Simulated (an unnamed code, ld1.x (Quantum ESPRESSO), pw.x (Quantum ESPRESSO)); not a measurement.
From atom to crystal: PAW potential for Ca

- Element: Ca (Z = 20)
- Generator: ld1.x (Quantum ESPRESSO) 7.5
- Type: PAW
- Functional: PBE
- Relativity: scalar-relativistic
- Frozen core: [Ne]
- Valence charge: 10
- Reference configuration: 3s2 3p6 3d0 4s1.5 4p0 (charge +0.5)
- Partial waves: 3s (bound): rcut 1.50, rcutus 1.65 bohr; 4s (bound): rcut 1.50, rcutus 1.65 bohr; 3p (bound): rcut 1.95, rcutus 2.45 bohr; 4p (bound, empty): rcut 1.95, rcutus 2.45 bohr; 3d (bound, empty): rcut 2.25, rcutus 2.60 bohr; 3d channel at 0.05 Ry: rcut 2.25, rcutus 2.60 bohr
- Local potential: all-electron potential smoothed inside 2.40 bohr (lloc = -1)
- Core correction: Bessel-smoothed model core inside 1.40 bohr
- Augmentation charge: PSQ, inside the norm-conserving radii

Atomic tests: cutoffs needed: 18 Ry and 30 Ry (the cutoffs (Ry, on a coarse ladder) from which the occupation-weighted sum of valence levels, in a spherical-Bessel basis at the reference potential, stays within 10 and 1 mRy of its value at 400 Ry); ghost test: no extra level below or beside the all-electron valence levels (s, p, d, f tested) (spherical-Bessel basis up to 400 Ry, 20 bohr box); largest excitation error: -5.8 meV (all-electron minus pseudo) for 3s2 3p6 3d1 4s0 4p0, out of 7 test configurations.

Crystal test: sc Ca in pw.x 7.5, no spin, 9³ k-points, Fermi–Dirac smearing 0.01 Ry, cutoffs 40/320 Ry. The reference is all-electron LAPW (unnamed code) with the same functional, mesh and smearing; V0 and B0 come from Birch–Murnaghan fits to the pressures at five volumes. Errors are pseudo minus all-electron; Δ is the rms difference of the E(V) curves that follow from these fits, minima aligned, over ±6 % about the mean V0. Mesh and smearing are coarse, so the numbers serve the comparison and aren't converged zero-temperature values; the lattice is a test structure that the element need not adopt.

All-electron: a0 = 3.537 Å (V0 = 44.24 Å³/atom), B0 = 10.4 GPa.

Question: How far does the potential miss the all-electron equation of state?

Answer: mean pressure error (GPa): -0.01; a0 (Å): 3.536; a0 error (%): -0.03; B0 error (%): +0.6; Δ (meV/atom): 0.1.

```
V (Å³/atom)  P all-electron (GPa)  P pseudo (GPa)
     42.077                  0.56            0.55
     43.185                  0.26            0.25
     44.292                 -0.01           -0.02
     45.399                 -0.26           -0.27
     46.507                 -0.48           -0.49
```

Question: At the middle volume, how do free energy and pressure move when the wave cutoff is lowered (ecutrho held at 320 Ry)?

Answer:

| cutoff (Ry) | shift of F (meV/atom) | shift of P (GPa) |
| --- | --- | --- |
| 18 | +214.2 | -3.34 |
| 24 | +22.0 | -0.13 |
| 32 | +6.8 | -0.12 |

The run at the middle volume (35 k-points, 13 iterations) took about 16 s on one core of a shared host (Neoverse-V1, 64 threads, 495 GiB, load 23).
